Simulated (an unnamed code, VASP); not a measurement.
## Ga2HN2 in VASP and in the unnamed code

POSCAR

```
Ga2HN2
1.0
    3.1890000000      0.0000000000      0.0000000000
    0.0000000000      5.1850000000      0.0000000000
    0.0000000000      0.0000000000     25.2058500000
N Ga H
8 8 4
Direct
    1.0000000000      0.1317750000      0.3192060000
    0.5000000000      0.6230000000      0.3539090000
    0.5000000000      0.1242830000      0.4263490000
    0.0000000000      0.6241520000      0.4629360000
    1.0000000000      0.1240480000      0.5358530000
    0.5000000000      0.6243030000      0.5721730000
    0.5000000000      0.1240800000      0.6452330000
    0.0000000000      0.6308470000      0.6790120000
    1.0000000000      0.5129470000      0.3146450000
    0.5000000000      0.0000000000      0.3539090000
    0.5000000000      0.5015130000      0.4263220000
    0.0000000000      0.0007990000      0.4630300000
    1.0000000000      0.5008070000      0.5356190000
    0.5000000000      0.0014420000      0.5726300000
    0.5000000000      0.4973570000      0.6442810000
    0.0000000000      0.0114370000      0.6843000000
    1.0000000000      0.0641180000      0.2812360000
    1.0000000000      0.6027560000      0.2556600000
    0.0000000000      0.0997060000      0.7433650000
    0.0000000000      0.5758027835      0.7094910157
```

Contents of INCAR.step1:

```
ALGO = Normal
DIPOL = 0.5 0.5 0.499
EDIFF = 1E-4
ENCUT = 520
GGA = PE
IDIPOL = 3
ISMEAR = 0
LASPH = True
LCHARG = False
LDIPOL = True
LREAL = Auto
LWAVE = True
NBANDS = 90
NELM = 100
PREC = Accurate
SIGMA = 0.01
```

The input INCAR.step2:

```
ALGO = Normal
DIPOL = 0.5 0.5 0.499
EDIFF = 1E-6
ENCUT = 520
IDIPOL = 3
ISIF = 2
ISMEAR = 0
ISTART = 1
LASPH = True
LCHARG = False
LDIPOL = True
LMIXTAU = True
LREAL = Auto
LWAVE = False
METAGGA = R2SCAN
NBANDS = 90
NELM = 100
PREC = Accurate
SIGMA = 0.01
```

File KPOINTS:

```
k-points
0
Gamma
  6 4 1
```

Input for the unnamed code:

```yaml
crystal:
  lattice:
    - [3.189, 0.0, 0.0]
    - [0.0, 5.185, 0.0]
    - [0.0, 0.0, 25.20585]
  atoms:
    - { symbol: "N", position: [1.0, 0.131775, 0.319206] }
    - { symbol: Ga, position: [1.0, 0.512947, 0.314645] }
    - { symbol: Ga, position: [0.5, 0.0, 0.353909] }
    - { symbol: "N", position: [0.5, 0.623, 0.353909] }
    - { symbol: "N", position: [0.5, 0.124283, 0.426349] }
    - { symbol: Ga, position: [0.5, 0.501513, 0.426322] }
    - { symbol: Ga, position: [0.0, 0.000799, 0.46303] }
    - { symbol: "N", position: [0.0, 0.624152, 0.462936] }
    - { symbol: "N", position: [1.0, 0.124048, 0.535853] }
    - { symbol: Ga, position: [1.0, 0.500807, 0.535619] }
    - { symbol: Ga, position: [0.5, 0.001442, 0.57263] }
    - { symbol: "N", position: [0.5, 0.624303, 0.572173] }
    - { symbol: "N", position: [0.5, 0.12408, 0.645233] }
    - { symbol: Ga, position: [0.5, 0.497357, 0.644281] }
    - { symbol: Ga, position: [0.0, 0.011437, 0.6843] }
    - { symbol: "N", position: [0.0, 0.630847, 0.679012] }
    - { symbol: H, position: [1.0, 0.064118, 0.281236] }
    - { symbol: H, position: [1.0, 0.602756, 0.25566] }
    - { symbol: H, position: [0.0, 0.099706, 0.743365] }
    - { symbol: H, position: [0.0, 0.5758027835, 0.7094910157] }
scf:
  occupations: { method: fixed }
output:
  forces: true
hamiltonian:
  xc: r2scan
kpoints:
  mp_grid: { grid: [6, 4, 1] }
efield:
  axis: 3
  dipole_correction: true
```

Alike in both runs: task single point; functional r2SCAN; k mesh 6 × 4 × 1; no spin polarisation.

|  | VASP | unnamed code |
| --- | --- | --- |
| version | VASP 6.6.1 | unnamed code |
| potentials or method | VASP PAW PBE potentials, release 64 (N, Ga_d, H) | scalar-relativistic, plane waves, PAW |
| plane-wave cutoff (eV) | 520 | 500 |
| occupations | gaussian, width 0.01 eV | fixed |
| valence electrons in the cell | 148 | 148 |

The unnamed code gave:

* gap on the k mesh at the Fermi level (eV): 3.21
* least direct gap on the mesh (eV): 3.21
* rms of the force components (eV/Å): 2.989

Q: What did VASP give for the same quantities?

A: gap on the k mesh at the Fermi level (eV): 3.20; least direct gap on the mesh (eV): 3.20; rms of the force components (eV/Å): 3.111.

Caveats: the PAW data sets were made with another functional, which shifts forces and pressure a little (VASP). r2SCAN opens gaps a little over a GGA but as a rule still falls short of measured ones.

Cost of the runs:

- unnamed code: 5.9 s of wall time on 8 threads of an AMD EPYC 9R45 (Zen 5), started by `dft run input.yaml --threads 8 --pin off --max-ram 20480MiB --backend cpu --events-out ev --progress --plain --runs-dir out`.

Each run was timed once on a host shared with other jobs, which can slow it. A time includes anything else that the run computed. The unnamed code was a development build. These times show the scale of the cost.
